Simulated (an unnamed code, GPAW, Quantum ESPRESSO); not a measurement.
# Photoemission of a SiC sheet with a substitutional Pt in every 6 sites, part 4 of 10

Wanted: the XPS lines and the band structure of a SiC sheet with a substitutional Pt in every 6 sites. Spin–orbit coupling is left out of the bands throughout.

unnamed code, Quantum ESPRESSO 7.5 and GPAW 26.7.0; DFT, PBE, plane-wave PAW, default files, scalar-relativistic (the session's first sound run).

So far, gap on the k-mesh (eV): step 2 (the plain sheet) 2.55.

### Step 4. Bands, DOS and potential (continued)

The intensity has structure finer than the step of the table below, so its rows give means over 1 eV, whole bins alone (the curve runs from -16.1 to 1.42 eV). Peaks (eV: height): Pt L-beta5 -4.1: 100.0; Si K-beta -12.5: 29.7, -4.4: 99.9, -0.8: 62.6; Si K-beta, E along x -12.5: 46.5, -4.9: 99.8, -0.8: 55.4; Si K-beta, E along y -12.5: 41.4, -4.2: 82.2; Si K-beta, E along z -4.3: 134, -0.8: 117.

Shapes are the site's partial DOS without matrix elements, which overweights lines from ligand s bands. Intensity against emission energy less the core level's binding energy, zero at the valence-band maximum; means over each step; 7 of 10 lines; values in % of the unpolarised maximum:

```
emission energy less the core level's binding energy (eV)  Pt L-beta5  Si K-beta  Si K-beta, E along x  Si K-beta, E along y  Si K-beta, E along z  Si L2,3     C K
                                                      -15        6.99       2.31                  3.12                  3.21                 0.618    0.307  0.0909
                                                      -14        8.47       14.7                  20.0                  21.7                  2.39     54.1    1.36
                                                      -13        10.4       24.8                  37.5                  35.1                  1.85     40.6    2.70
                                                      -12        13.0       24.6                  38.0                  34.8                  1.12     19.7    2.44
                                                      -11        16.7       8.98                  13.3                  12.6                  1.01     1.07   0.539
                                                      -10        22.1       8.43                  11.6                  12.0                  1.74     25.8    8.25
                                                       -9        29.8       15.4                  22.5                  20.7                  3.10     72.6    23.2
                                                       -8        40.6       24.6                  34.8                  33.9                  5.22     63.5    29.2
                                                       -7        55.4       34.6                  46.8                  44.1                  12.7     28.8    18.4
                                                       -6        74.0       47.7                  56.0                  58.6                  28.6     22.8    25.3
                                                       -5        91.8       88.1                  91.0                  71.0                   102     8.90    50.7
                                                       -4        99.2       82.7                  63.5                  69.9                   115     7.33    66.6
                                                       -3        90.9       51.4                  27.1                  36.4                  90.8     3.98    70.2
                                                       -2        72.7       35.9                  16.9                  13.3                  77.5     2.78    49.8
                                                       -1        54.1       50.2                  41.1                  13.0                  96.4     18.8    26.5
                                                        0        39.2       24.3                  22.4                  8.59                  41.9     8.72    6.23
```

Sums over each group's atoms; left-over states aren't shared out by site. Site centres, by row:

```
     group  element  shell  occupied states  centre of occupied part (eV)  centre up to the window's top (eV)
    centre       Pt     6s           0.9393                        -4.632                              -1.594
    centre       Pt     5d             9.04                        -4.093                              -3.696
    centre       Si     3s            3.255                        -8.969                              -5.977
    centre       Si     3p            6.555                          -5.4                              -2.174
next shell        C     2s            2.399                         -11.4                              -9.025
next shell        C     2p            7.448                        -4.588                              -3.428
```

Window up to 4.7 eV. Shell moments, by row:

```
element  shell  occupied states an atom  centre of occupied part (eV)  rms width of occupied part (eV)  centre up to the window's top (eV)  rms width up to the window's top (eV)
     Pt     6s                   0.9393                        -4.632                            3.443                              -1.594                                   4.17
     Pt    6p*                   0.3919                        -3.969                            2.717                               2.782                                  2.681
     Pt     5d                     9.04                        -4.093                            1.438                              -3.696                                  1.994
     Si     3s                    1.085                        -8.969                            3.657                              -5.977                                  5.757
     Si     3p                    2.185                          -5.4                            3.624                              -2.174                                    4.7
      C     2s                      1.2                         -11.4                            3.063                              -9.025                                  6.046
      C     2p                    3.724                        -4.588                            2.605                              -3.428                                  3.516
```

Recipe: projected DOS times atomic cross section and asymmetry factor (unpolarised light, 60° from the beam), occupied states only, Fermi edge at 20 K, a Lorentzian width of 0.2 eV growing by 0 eV per eV of binding energy, and a resolution of 0.6 eV. Each atom is damped by exp[−depth/(λ cos θ)], θ = 0° from the normal, λ from the universal curve. Curves are cut 10 eV under the photon energy, above any shell that the free atom's threshold puts out of reach, or at the lower edge of the window: 11.2 eV at 21.2 eV, 16.1 eV at 150 eV, 16.1 eV at 1486.7 eV and 16.1 eV at 8047.8 eV. A star in tables and legends marks shells that hold the states left over by the projection (1.2 % of the filled ones), a stand-in for orbitals that the files don't project on. Matrix elements of the solid and inelastic losses aren't modelled, nor non-dipole terms, which matter above 3 keV.

How the area divides among the shells (%):

```
shell  21.2 eV  150 eV  1486.7 eV  8047.8 eV
Pt 6s      0.1     0.7        1.1        3.8
Pt 5d     61.9    26.2       85.8       87.4
Si 3s      0.5    13.6        7.2        6.6
Si 3p      1.4    22.4        2.3        0.4
 C 2s      0.6    20.1        3.1        1.4
 C 2p     35.3    16.9        0.3        0.0
```

Cross sections used, in Mb an electron:

```
shell  21.2 eV  150 eV  1486.7 eV  8047.8 eV
Pt 6s    0.067  0.0059     2.6e-4     1.4e-5
Pt 5d      3.6   0.023     0.0022     3.4e-5
Si 3s     0.13   0.041     5.3e-4     7.1e-6
Si 3p     0.15   0.034     8.8e-5     2.4e-7
 C 2s     0.58   0.084     3.1e-4     2.0e-6
 C 2p      2.7   0.024     9.8e-6     1.2e-8
```

The largest force component on a free atom is 0.027 eV/Å, so the atoms are at rest for these settings too. The starting moments died away, so the state found is non-magnetic.

### Step 5. With PBEsol

This step: DFT, PBEsol, plane-wave PAW, default files, scalar-relativistic (unnamed code).

The run is repeated with PBEsol on the same cell, to see how much the levels hang on the functional.

Input file input.yaml:

```yaml
crystal:
  lattice:
    - [4.6425, 2.6803486247, 0.0]
    - [-4.6425, 2.6803486247, 0.0]
    - [0.0, 0.0, 14.6017260665]
  atoms:
    - { symbol: Pt, position: [0.6780347317, 0.6764451649, 0.5730187899], spin: 0.3 }
    - { symbol: Si, position: [0.3065714443, 0.3051963594, 0.4996744646], spin: 0.3 }
    - { symbol: C, position: [0.3406839033, -0.0002350234, 0.4643561712] }
    - { symbol: C, position: [1.0013402067, 0.3396535467, 0.4643240154] }
    - { symbol: Si, position: [0.676746366, 0.9919904213, 0.4641653045], spin: 0.3 }
    - { symbol: Si, position: [0.9922305571, 0.6754645311, 0.4631051955], spin: 0.3 }
magnetization:
  spin_polarized: true
kpoints:
  mp_grid: { grid: [12, 12, 1] }
scf:
  occupations: { method: fermi_dirac, width: 0.03 }
  n_extra_bands: 9
hamiltonian:
  xc: pbesol
  pseudopotentials: { kind: paw }
output:
  forces: true
  write_potential: true
  volumetric_format: []
  eigenstates:
    kpoints:
      - [0.0, 0.0, 0.0]
      - [-0.05, 0.0, 0.0]
      - [-0.1, 0.0, 0.0]
      - [-0.15, 0.0, 0.0]
      - [-0.2, 0.0, 0.0]
      - [-0.25, 0.0, 0.0]
      # [... 39 more points ...]
      - [0.0, -0.1, 0.0]
      - [0.0, -0.05, 0.0]
    e_range: [-10.0, 5.0]
    unfold: { supercell_matrix: [[2, 1, 0], [-1, 1, 0], [0, 0, 1]] }
efield:
  axis: 3
  dipole_correction: true
```

Run with:

```sh
dft run input.yaml --threads 8 --pin off --max-ram 22528MiB --backend cpu --events-out ev --progress --plain --runs-dir out
```

Numbers of over 12 decimals in the logs are rounded to 6 here.

Output:

```text
[...]
Crystal: 6 atoms, lattice volume = 363.394 Å³
Basis set: ecut = 420 eV, 7027 PW (Γ), exchange–correlation on 72×72×200 points (8 copies of the dense FFT grid, shifted against one another)
Bands: 28, of which v1, the nominal top of the filled ones, is band 19 counted from 1 (18 counted from 0)
Symmetry: 1 space group operations
k-points: 74 of 144 (time reversal used)
[...]
Starting moments: Σ|m| = 1.2 μB on 4 of 6 sites
[...]
SCF iter   1: F=—  HF=-14740.309971 eV  |F-HF|=—  |Δ(HF+E_count)|=         —  Δρ=3.43e-2 (↑3.43e-2 ↓3.36e-2)  dr2=2.90e1  dr2_m=5.18e-2  M=0.115 μB ∫|m|=0.135 μB  β_m=0.33  ethr=3.10e-3  p=0.000 e·Å  D=9.95e-8 V/Å  ΔV_dip=-0.00 eV  dr2_dipole=5.09e-1  V_vac-E_F(+/−)=5.50/5.50 eV  ⟨swp⟩=9.5  Hψ=26075  notcnv=0
[...]
SCF iter  14: F=-14737.485380 eV  HF=-14737.485380 eV  |F-HF|=2.18e-11  |Δ(HF+E_count)|=  7.06e-10  Δρ=1.04e-7 (↑9.67e-8 ↓1.04e-7)  dr2=1.16e-10  dr2_m=2.14e-11  M=-0.000 μB ∫|m|=0.000 μB  ethr=1.00e-12  p=0.040 e·Å  D=1.98e-2 V/Å  ΔV_dip=-0.29 eV  dr2_dipole=6.10e-12  V_vac-E_F(+/−)=4.17/4.46 eV  ⟨swp⟩=17.0  Hψ=32699  notcnv=0
SCF 1 converged in 14 iterations: F = -14737.485380 eV  dr2 = 1.16e-10
[...]
SCF converged after 14 iterations
Magnetization: -0.0000 μB (19.0000 up, 19.0000 down)
Absolute magnetization: 0.0000 μB (∫|ρ↑−ρ↓|, with the PAW one-centre terms)
[...]
Per-site moments (μB) at R_I (Å): [(-1.0137736193115631e-7, 0.932463), (1.838516859611673e-7, 0.747028), (-6.386748563875426e-7, 0.745301), (-9.940508463227256e-7, 0.744589), (-7.260081388163802e-7, 0.744589), (1.156969339584241e-6, 0.745301)]
Free energy (F): -14737.485380 eV
[...]
Internal energy: -14737.483173 eV  (E = F + TS)
E sigma→0 (E₀):  -14737.484276 eV
Entropy (-TS):   -0.002207 eV (-0.368 meV/atom)
Fermi energy:    -0.771844 eV
Dipole field:    D = 0.019805 V/Å  (p = 0.039774 e·Å, saw-weighted, corrected)
Work function:   Φ+ = 4.1718 eV   Φ− = 4.4610 eV
[...]
--- Forces (eV/Å), atoms counted from 1 ---
  atom   1  Pt     0.00695500    -0.04032871    -0.44022327
  atom   2  Si    -0.00235314     0.14802983     0.05020263
  atom   3  C      0.02198331    -0.00250391     0.03718597
  atom   4  C     -0.03611855    -0.00451291     0.03645589
  atom   5  Si     0.06134333    -0.05014603     0.15151661
  atom   6  Si    -0.05181310    -0.05054009     0.16484870
  max |Σ_I F_I| component: 1.35e-5 eV/Å
--- Band table (eV; the first three rows and the last of 148) ---
  k-point 0 ↑: bands = [... 15 lower, -4.0259, -3.4540, -1.9872, -0.8025, 0.1757, 0.4960, 0.6346, 0.7972, ... 5 higher]
  k-point 1 ↑: bands = [... 15 lower, -4.0336, -3.4336, -2.0272, -0.8582, -0.0640, 0.5662, 0.6255, 0.7688, ... 5 higher]
  k-point 2 ↑: bands = [... 15 lower, -4.0638, -3.3911, -2.1516, -1.0774, -0.3065, 0.4276, 0.6626, 0.7098, ... 5 higher]
  k-point 73 ↓: bands = [... 15 lower, -4.1217, -3.4070, -2.9314, -1.4096, -0.7312, -0.1665, 0.6342, 2.1095, ... 5 higher]
```

Wall time 42 s (8 threads of Arm Neoverse V2, shared host); peak memory 1.6 GiB.

This step gave:

* free energy: -14737.4854 eV
* energy at zero smearing: -14737.4843 eV
* smearing term TS: 0.002207 eV
* Fermi energy: -0.7718 eV
* gap on the k-mesh: 0.07135 eV
* ionisation potential, upper face: 4.202 eV
* upper vacuum level less the lowest empty level (Kohn–Sham affinity): 4.131 eV
* ionisation potential, lower face: 4.492 eV

A(k,E), total, spin up over k along the path and E. Zero: valence-band maximum.

Ten even steps from '0' (0.01 eV⁻¹) to '9' (2.36 eV⁻¹), each cell a mean:
```
121111025788899743432333310011
100110001213332222011000000001
111012211123332001221111100001
000002220000000000133110000000
221210002221111243101310011232
433211112344654311122233455434
011112332221012211211133321110
111000000112322110000000111111
000111111100000011111222221000
222221111000000000000011122222
000000000000000000112210000000
111221112233333222231000011111
333334455554454545443322333333
333334555444444555434566433333
011235554332123225654444432110
002431001211111221010000013310
343012210001111000000000000133
322210000111111111132000001123
000000000000000000001300000000
432100000000000000000031012234
111221111000000000000003543321
000000000000000000000122100000
```
Columns: k along the path (Å⁻¹) from 0 to 3.20; rows upwards: E (eV) from -9.67 to 4.73.

Peaks of A(k,E) at the labelled points: for each region the eleven nearest the zero at most, each over 6 % of that point's highest, less those above the energy where the solved bands run out; weight and spread sum the levels within three half widths or 0.3 eV, so near peaks share levels. Peaks of the spectral function:

```
point  weight on  E (eV)  A (1/eV)  weight near the peak  rms spread of levels (eV)
    K      total   -4.03      3.19                 1.201                      0.064
    K      total   -3.27     3.592                 1.125                      0.042
    K      total   -2.65     1.849                 0.436                          0
    K      total   -1.19     3.939                 0.983                          0
    K      total   -0.01     1.808                 0.442                          0
    K      total    0.97      3.23                 0.753                          0
    K      total    1.31     3.043                 1.956                      0.124
    K      total    1.43      3.59                 1.956                      0.124
    K      total    1.59     4.127                 1.956                      0.124
    K      total    3.25     1.684                 0.417                          0
    K      total    4.05     1.719                 0.409                          0
    Γ      total   -4.13     4.249                 1.599                      0.064
    Γ      total   -4.03     4.253                 1.599                      0.064
    Γ      total   -3.25     5.594                  1.75                      0.042
    Γ      total   -2.65     4.643                 1.128                          0
    Γ      total   -0.01     4.441                 1.116                          0
    Γ      total    0.99     2.343                 0.494                          0
    Γ      total    1.31     5.054                 2.088                      0.102
    Γ      total    1.43     4.639                 2.088                      0.102
    Γ      total    3.25     4.699                 1.167                          0
    Γ      total    4.05     5.165                 1.183                          0
    Γ      total    4.37     6.833                 2.969                      0.096
    M      total   -4.03     3.629                 2.096                      0.131
    M      total   -3.87     3.687                 2.096                      0.131
    M      total   -3.39      1.14                  0.61                      0.105
    M      total   -3.17      1.88                  0.61                      0.105
    M      total   -1.71     2.801                 0.687                          0
    M      total   -0.75     4.196                 1.037                          0
    M      total    0.23     3.759                 0.908                          0
    M      total    0.69     2.726                 0.621                          0
    M      total    1.21     5.077                 1.259                          0
    M      total    2.45     1.243                 0.297                          0
    M      total    3.25     1.539                 0.374                          0
```

Edge weights, by row:

```
state (among the solved points)  E (eV)      k1      k2  k3  weight
                    valence top       0       0       0   0   0.558
                    valence top       0  0.6667  0.6667   0   0.221
                    valence top       0  0.3333  0.3333   0   0.221
              conduction bottom   0.117  0.8611  0.6667   0   0.364
              conduction bottom   0.117  0.1944       0   0   0.361
              conduction bottom   0.117  0.5278  0.3333   0   0.275
```

From the valence-band maximum. Planar mean, electrostatic potential against z:

z (Å), planar mean, electrostatic potential (eV) and a bar from the least value:
```
      0.0        4.3 ##############################
      0.5        4.4 ##############################
      1.0        4.5 ##############################
      1.5        4.5 ##############################
      2.0        4.5 ##############################
      2.5        4.5 ##############################
      3.0        4.5 ##############################
      3.5        4.5 ##############################
      4.0        4.5 ##############################
      4.5        4.4 ##############################
      5.0        4.2 ##############################
      5.5        3.1 ############################
      6.0       -1.0 ######################
      6.5      -12.5 ######
      7.0      -16.6 
      7.5       -7.9 ############
      8.0       -5.3 ################
      8.5       -4.2 ##################
      9.0       -0.2 #######################
      9.5        3.1 ############################
     10.0        3.9 #############################
     10.5        4.1 #############################
     11.0        4.2 ##############################
     11.5        4.2 ##############################
     12.0        4.2 ##############################
     12.5        4.2 ##############################
     13.0        4.2 ##############################
     13.5        4.2 ##############################
     14.0        4.2 ##############################
```

Levels are drawn here with a half width of 0.08 eV, so heights of A(k,E) don't compare between steps with other widths.

The two runs compared:

```
                                                                quantity  this run  base run  difference
                                   ionisation potential, upper face (eV)    4.2023    4.1576      0.0447
upper vacuum level less the lowest empty level (Kohn–Sham affinity) (eV)     4.131    4.0434      0.0876
                                                  gap on the k-mesh (eV)  0.071349   0.11422     -0.0429
```

One result that differs is the gap on the k-mesh, 0.0713 eV against 0.114 eV.

No moment survives the cycle: this start ends non-magnetic.

(Part 4 of 10 ends here.)

[Logs are printed without paths, hosts, clocks, repeated set-up lines and the standing remarks that a program may print on its own settings, such as how far it seeks lower states.]

[Hosts, paths, dates, database ids (printed as entryN), source tags and the programs' standing remarks are cut or masked in the printed files.]

[Maps of the electrostatic potential energy from the unnamed code leave out the sawtooth potential of an applied field or a dipole correction, so their vacuum need not be flat; work functions include it.]
